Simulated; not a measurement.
The cell was built from the rocksalt type and relaxed in the same program; it needn't be a known or the stable phase. The listed cell was then made from it by scaling, straining or moving an atom.

An input for TiO: DFT, PBE, PAW with the program's default frozen-core files, scalar-relativistic.

```yaml
crystal:
  lattice:
    - [0.0, 2.1825467471, 2.1825467471]
    - [2.1825467471, 0.0, 2.1825467471]
    - [2.1825467471, 2.1825467471, 0.0]
  atoms:
    - { symbol: Ti, position: [0.0, 0.0, 0.0] }
    - { symbol: O, position: [0.5, 0.5, 0.5] }
kpoints:
  mp_grid: { grid: [14, 14, 14] }
scf:
  occupations: { method: fermi_dirac, width: 0.05 }
hamiltonian:
  xc: pbe
  pseudopotentials: { kind: paw }
output:
  forces: true
  stress: true
  eigenvalues: true
  efg: { contact_densities: true }
```

The results part of the log:

```
SCF 1 converged in 6 iterations: F = -3069.146205 eV  dr2 = 1.84e-10
  greatest PAW one-centre occupation: 0.999 electrons in one spin orbital (limit 2), on the Ti atom at site 0 (counted from 0), in its partial waves of l = 0
SCF converged after 6 iterations
Free energy (F): -3069.146205 eV
Harris-Foulkes:  -3069.146205 eV  (|F-HF|=8.19e-11)
Internal energy: -3069.135348 eV  (E = F + TS)
E sigma→0 (E₀):  -3069.140776 eV
Entropy (-TS):   -0.010858 eV (-5.429 meV/atom)
Fermi energy:    16.351423 eV
--- Per-component energies (eV) ---
  E_band       = -115.888296
  E_kinetic    = 449.265321
  E_local      = -957.197870  (includes V_loc(G=0)·N_el)
  E_nonlocal   = 57.513024
  E_hartree    = 379.460676
  E_xc         = -171.794893
  E_vxc        = -216.966814  (∫ρ·V_xc dr)
  E_paw        = -1206.340507  (= ΣΔE_a)
  E_vpaw       = -207.425698  (= ΣTr[D̂ρ^β])
  E_aug_tail   = 0.002598  (compensation charges beyond the density's cutoff)
  E_ewald      = -1620.043696
  E_smearing   = -0.010858  (= −TS)
  E_closure    = 0.000000  (closes the sum)
  Σ components = -3069.146205   (vs F -3069.146205, Δ=0.00e0)
--- Forces (eV/Å), atoms counted from 1 ---
  atom   1  Ti    -0.00000000    -0.00000000     0.00000000
  atom   2  O      0.00000000     0.00000000     0.00000000
  max |Σ_I F_I| component: 1.26e-29 eV/Å
--- Stress (GPa, compression-positive) ---
      -11.356698      -0.000000       0.000000
       -0.000000     -11.356698       0.000000
        0.000000       0.000000     -11.356698
  P = ⅓ Tr σ = -11.3567 GPa (-113.567 kbar)
--- PAW observables at the nuclei: V_zz in 10²¹ V/m², potentials from the cell's mean, atoms counted from 1 ---
  atom   1  Ti V_zz =    -0.000000   η = 0.0000   by run symmetry: forbidden
            electrostatic potential = -2532.645711 V   contact ρ = 56776.843758 e/Å³
  atom   2  O  V_zz =    -0.000000   η = 0.0000   by run symmetry: forbidden
            electrostatic potential = -627.456696 V   contact ρ = 2156.048538 e/Å³
--- Band table (eV; the first three rows and the last of 104) ---
  k-point 0: bands = ["-41.7258", "-17.8115", "-17.8115", "-17.8115", "-5.5660", "10.9093", "10.9093", "10.9093", "15.4243", "15.4243", "15.4243", "16.6343", "16.6343", "16.7008", "28.3956", "34.5737", "34.5737"]
  k-point 1: bands = ["-41.7224", "-17.8393", "-17.8136", "-17.8136", "-5.5085", "10.6191", "10.7753", "10.7753", "15.4683", "15.5147", "15.5147", "16.8127", "16.8127", "16.9880", "28.4516", "34.3783", "34.4308"]
  k-point 2: bands = ["-41.7128", "-17.9166", "-17.8196", "-17.8196", "-5.3463", "9.9130", "10.4369", "10.4369", "15.5819", "15.7634", "15.7634", "17.2897", "17.2897", "17.7172", "28.4274", "33.9173", "33.9173"]
  k-point 103: bands = ["-41.6338", "-18.1250", "-18.0688", "-17.9976", "-4.6825", "8.7947", "8.9982", "9.0917", "15.5507", "16.6017", "17.8557", "18.1422", "18.9716", "25.2885", "26.1849", "26.2650", "29.8944"]
```

Run time: the run behind this (2 atoms in its input) took 3.6 s on one thread (processor not recorded). The program was a development build.
